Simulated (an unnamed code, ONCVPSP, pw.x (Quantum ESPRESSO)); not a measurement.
## From atom to crystal: ONCV potential for W

* Element: tungsten (W)
* Generator: ONCVPSP 4.0.1.1 (patched build)
* Type: optimised norm-conserving Vanderbilt (ONCV)
* Functional: PBE
* Relativity: scalar-relativistic
* Frozen core: [Xe] 4f14
* Valence charge: 6
* Reference configuration: 5d4 6s2
* Partial waves: 6s: rc 2.75 bohr, ncon 4, nbas 9, qcut 2.1 1/bohr, 2 projectors, debl 3.7 Ha; p scattering state at 0.42 Ha: rc 2.90 bohr, ncon 4, nbas 9, qcut 2.7 1/bohr, 2 projectors, debl 2.7 Ha; 5d: rc 2.75 bohr, ncon 5, nbas 10, qcut 6.1 1/bohr, 2 projectors, debl 1.2 Ha
* Local potential: polynomial inside 2.40 bohr (lpopt 5, dvloc0 2 Ha)
* Core correction: none

In the p channel the program set the typed energies aside and used 0.050, 2.750 Ha.

Atomic tests: cutoffs needed: 12 Ha and 28 Ha (the cutoffs (Ha) at which the residual kinetic energy of the hardest occupied pseudo-wave falls to 1 and 0.1 mHa per electron) The cutoffs count occupied waves only; projector 2 of the s channel, the hardest unoccupied one, needs 39 Ha at the loose tolerance.; ghost test: no bound ghost flagged; GHOST(+) flagged for p at 102.0 eV, s at 103.5 eV; configuration tests: 1 of 4 tests not solved or not reliable.

Crystal test: fcc W in pw.x 7.5, no spin, 14³ k-points, Fermi–Dirac smearing 0.01 Ry, cutoffs 70/280 Ry. The reference is all-electron LAPW (unnamed code) with the same functional, mesh and smearing; V0 and B0 come from Birch–Murnaghan fits to the pressures at five volumes. Errors are pseudo minus all-electron; Δ is the rms difference of the E(V) curves that follow from these fits, minima aligned, over ±6 % about the mean V0. Mesh and smearing are coarse, so the numbers serve the comparison and aren't converged zero-temperature values; the lattice is a test structure that the element need not adopt.

```csv
V (Å³/atom),P all-electron (GPa),P pseudo (GPa)
15.654,15.90,18.23
16.066,7.42,9.73
16.478,-0.06,2.21
16.890,-6.66,-4.43
17.302,-12.47,-10.29
```

All-electron: a0 = 4.039 Å (V0 = 16.47 Å³/atom), B0 = 280.9 GPa.

Pseudopotential: mean pressure error (GPa): +2.26; a0 (Å): 4.050; a0 error (%): +0.27; B0 error (%): -2.7; Δ (meV/atom): 8.1. The largest radius (2.90 bohr) exceeds half the bond length (2.70 bohr), so the spheres overlap, which is one possible source of error among others. Atomic configuration tests: 1 of 4 tests not solved or not reliable.

Problem. At the middle volume, how do free energy and pressure move when the wave cutoff is lowered (ecutrho kept at four times it)?

Solution.

```tsv
cutoff (Ry)	shift of F (meV/atom)	shift of P (GPa)
32	+18.7	-0.28
42	+11.1	+0.08
56	+3.6	-0.22
```

The run at the middle volume (104 k-points, 8 iterations) took about 16 s on one core of a shared host (Neoverse-V1, 32 threads, 247 GiB, load 20).
